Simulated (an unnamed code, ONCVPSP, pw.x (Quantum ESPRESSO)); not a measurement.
From atom to crystal: ONCV potential for Pt

ONCVPSP 4.0.1.1 (patched build) input, shortened (lines: element, Z, core and valence counts, functional; n l f; lmax; l rc ep ncon nbas qcut; lloc lpopt rc5 dvloc0; l nproj debl; icmod fcfact rcfact), PBE, scalar-relativistic:

```
  Pt 78.00   10    4        4      upf
    1    0    2.00
    2    0    2.00
    2    1    6.00
    3    0    2.00
    3    1    6.00
    3    2   10.00
    4    0    2.00
    4    1    6.00
    4    2   10.00
    4    3   14.00
    5    0    2.00
    5    1    6.00
    5    2    9.00
    6    0    1.00
    2
    0    1.40    0.00    4    9    9.30
    1    1.65    0.00    4    9    8.60
    2    2.35    0.00    4    8    6.00
    4    5    1.25    0.00
    0    2    0.50
    1    2    3.60
    2    2    3.30
    0    0.00    0.00
```

Crystal test: fcc Pt in pw.x 7.5, no spin, 14³ k-points, Fermi–Dirac smearing 0.01 Ry, cutoffs 85/340 Ry. The reference is all-electron LAPW (unnamed code) with the same functional, mesh and smearing; V0 and B0 come from Birch–Murnaghan fits to the pressures at five volumes. Errors are pseudo minus all-electron; Δ is the rms difference of the E(V) curves that follow from these fits, minima aligned, over ±6 % about the mean V0. Mesh and smearing are coarse, so the numbers serve the comparison and aren't converged zero-temperature values; the lattice is a test structure that the element need not adopt.

```csv
V (Å³/atom),P all-electron (GPa),P pseudo (GPa)
14.858,15.18,13.06
15.249,7.27,5.37
15.640,0.53,-1.18
16.031,-5.20,-6.75
16.422,-10.06,-11.47
```

All-electron: a0 = 3.973 Å (V0 = 15.67 Å³/atom), B0 = 245.3 GPa.

Pseudopotential: mean pressure error (GPa): -1.74; a0 (Å): 3.963; a0 error (%): -0.23; B0 error (%): +1.0; Δ (meV/atom): 5.9.

Question: At the middle volume, how do free energy and pressure move when the wave cutoff is lowered (ecutrho kept at four times it)?

Answer:

```
cutoff (Ry)  shift of F (meV/atom)  shift of P (GPa)
         38                +3787.4           -117.64
         51                 +605.7            -33.68
         68                  +22.0             -2.32
```

The run at the middle volume (104 k-points, 7 iterations) took about 26 s on one core of a shared host (AMD EPYC 7R43 64-Core Processor, 256 threads, 1004 GiB, load 109).
